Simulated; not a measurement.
**EuS: levels along high-symmetry lines**

```
CELL_PARAMETERS angstrom
0.00000 2.92422 2.92422
2.92422 0.00000 2.92422
2.92422 2.92422 0.00000
ATOMIC_POSITIONS crystal
Eu 0.00000 0.00000 0.00000
S 0.50000 0.50000 0.50000
```

Atom numbers follow the list: Eu1, S2.

The conventional cell has a = 5.848 Å, b = 5.848 Å, c = 5.848 Å, α = 90.00°, β = 90.00°, γ = 90.00°. Eu (atom 1) is surrounded by 6 S at 2.92 Å. S (atom 2) is surrounded by 6 Eu at 2.92 Å.

The structure comes from a relaxation in the same program, started in the rocksalt type, and has space group Fm-3m. Whether it is a known phase or the ground state wasn't checked.

Where the f shell is localised, expect the real compound to differ from this run without U.

The magnetic state is the one reached from the start moments; no search over orders was made, so it needn't be the ground state.

Spin–orbit coupling is left out, though it moves levels of the heavy atoms by tenths of an eV or more.

These are results of an electronic-structure code, DFT, r2SCAN, all-electron LAPW, scalar-relativistic, not measurements.

Settings: a Γ-centred 10×10×10 k mesh, Fermi–Dirac smearing of 0.08 eV, basis error target 0.25 meV/atom, spin-polarised from start moments Eu1 7 μB, ending with a cell moment of 6.98 μB.

Points in fractions of the reciprocal vectors of this cell: Γ (0, 0, 0), X (0.5, 0, 0.5), U (0.625, 0.25, 0.625), K (0.375, 0.375, 0.75), L (0.5, 0.5, 0.5), W (0.5, 0.25, 0.75). The path joins them by straight lines in the order Γ–X–U–K–Γ–L–W–X; legs that retrace an earlier one aren't tabulated. Energies are in eV from the Fermi level.

Q: Is there a gap?

A: None at this level of theory (metallic, semimetallic, or a small gap that the functional closes).

Q: List the levels between -5 and 2 eV at the symmetry points.

A: 
Γ spin-up: -3.10 (×3), -0.55, -0.41 (×3), -0.03 (×3), 1.18 (×3), 1.60
Γ spin-down: -2.91 (×3)
X spin-up: -4.38, -3.47 (×2), -0.86, -0.51, -0.47, -0.46 (×2), -0.41, -0.21 (×2)
X spin-down: -4.02, -3.24 (×2), -0.16
U spin-up: -4.54, -4.29, -3.89, -0.59, -0.52, -0.49, -0.46, -0.45, -0.40, -0.35, 0.90
U spin-down: -4.28, -3.96, -3.71, 1.27
K spin-up: -4.54, -4.29, -3.89, -0.59, -0.52, -0.49, -0.46, -0.45, -0.40, -0.35, 0.90
K spin-down: -4.28, -3.96, -3.71, 1.27
L spin-up: -4.29 (×2), -0.57, -0.55 (×2), -0.44 (×2), -0.40, -0.40
L spin-down: -4.16 (×2)
W spin-up: -4.52, -4.15 (×2), -0.55 (×2), -0.47 (×2), -0.43, -0.41, -0.39
W spin-down: -4.34, -3.84 (×2)

The run behind this (2 atoms in its input) took 84 s on one thread of Arm Neoverse V2. Command: `dft run input.yaml --threads 1 --pin off --max-ram 3072MiB --backend cpu --events-out ev --progress --plain --runs-dir out`. The host was shared, and the program was a development build.
